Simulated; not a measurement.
Elastic constants of CaHfO3 at -6.6 GPa (stress–strain coefficients): input and output

Computed with DFT PBE, scalar-relativistic, plane waves, PAW.

Launched with:
```bash
dft run input.yaml --threads 1 --pin off --max-ram 1228MiB --backend cpu --events-out ev --progress --plain --runs-dir out
```

Input (bare energies are in eV):
```yaml
crystal:
  lattice:
    - [4.1765, 0.0, 0.0]
    - [0.0, 4.1765, 0.0]
    - [0.0, 0.0, 4.1765]
  atoms:
    - { symbol: Ca, position: [0.0, 0.0, 0.0] }
    - { symbol: Hf, position: [0.5, 0.5, 0.5] }
    - { symbol: O, position: [0.5, 0.5, 0.0] }
    - { symbol: O, position: [0.5, 0.0, 0.5] }
    - { symbol: O, position: [0.0, 0.5, 0.5] }
basis:
  ecutwfc: 420
kpoints:
  mp_grid: { grid: [6, 6, 6] }
hamiltonian:
  xc: pbe
scf:
  occupations: { method: fixed }
output:
  forces: true
  stress: true
  eigenvalues: true
elastic:
  mode: relaxed_ion
  stencil: two_point
```

From the output:
```
--- Elastic constants: 2 strain directions × 2 members + reference (group order 48) ---
  dense FFT box of the reference and of every strained cell: 30×30×30
  strains applied: 11, 23; error gains: componentwise 1.00 (the most a stress slope's error grows in a printed constant), spectral 1.73 (1 for all six strains in a standard setting)
  C = ∂σ_k/∂η_j (tension-positive GPa; Voigt order 11 22 33 23 13 12):
       284.238     57.314     57.314     -0.000     -0.000     -0.000
        57.314    284.238     57.314     -0.000     -0.000     -0.000
        57.314     57.314    284.238     -0.000     -0.000     -0.000
         0.000      0.000     -0.000     65.847      0.000     -0.000
         0.000      0.000     -0.000     -0.000     65.847     -0.000
         0.000     -0.000      0.000      0.000      0.000     65.847
  reference stress σ⁰ (GPa):      6.641      6.641      6.641     -0.000     -0.000     -0.000
  C* (energy form; C + prestress term) asymmetry max|C*_kj − C*_jk| = 2.132e-14 GPa — a small one proves nothing (zero by symmetry where the batch's group is 432, −43m or m−3m); a large one is finite-difference/SCF noise where every solve ...
  moduli (Voigt/Reuss/Hill, GPa): K = 132.96/132.96/132.96   G = 84.89/79.13/82.01   E = 204.07   ν = 0.244
  mechanically stable: yes (min eigenvalue of sym C = 65.85 GPa)
  strain η (Voigt 11):  stress-route row diagonal C_11 = 284.24 GPa, energy-path curvature d²(F+E_count+ΔE)/dδ²/Ω₀ = 284.79 GPa
         δ    σ_11 (GPa) F (eV) n_scf n_hpsi n_pw
    -2.000e-3       6.0653      -19248.9261280      12   32307   1452   relax 0 steps, max|allowed force component| 2.98e-29 eV/Å
     2.000e-3       7.2022      -19248.9139817       8   24989   1452   relax 0 steps, max|allowed force component| 4.09e-29 eV/Å
  strain η (Voigt 23):  stress-route row diagonal C_44 = 65.85 GPa, energy-path curvature d²(F+E_count+ΔE)/dδ²/Ω₀ = 64.09 GPa
         δ    σ_23 (GPa) F (eV) n_scf n_hpsi n_pw
    -2.000e-3      -0.1317      -19248.9202455       9   35043   1452   relax 0 steps, max|allowed force component| 2.30e-29 eV/Å
     2.000e-3       0.1317      -19248.9202455       9   34982   1452   relax 0 steps, max|allowed force component| 4.29e-29 eV/Å
```

The cell is the ideal cubic perovskite prototype; whether it is the stable structure of this composition wasn't checked. Spin–orbit coupling is left out, which can shift energies with elements as heavy as these.

Symmetry holds off the tilts and polar distortions that many cubic perovskites undergo.

Run time: the PBE elastic-constant run behind this (5 atoms in its input) needed 23 s of wall time on one thread (processor not recorded). The program was a development build.
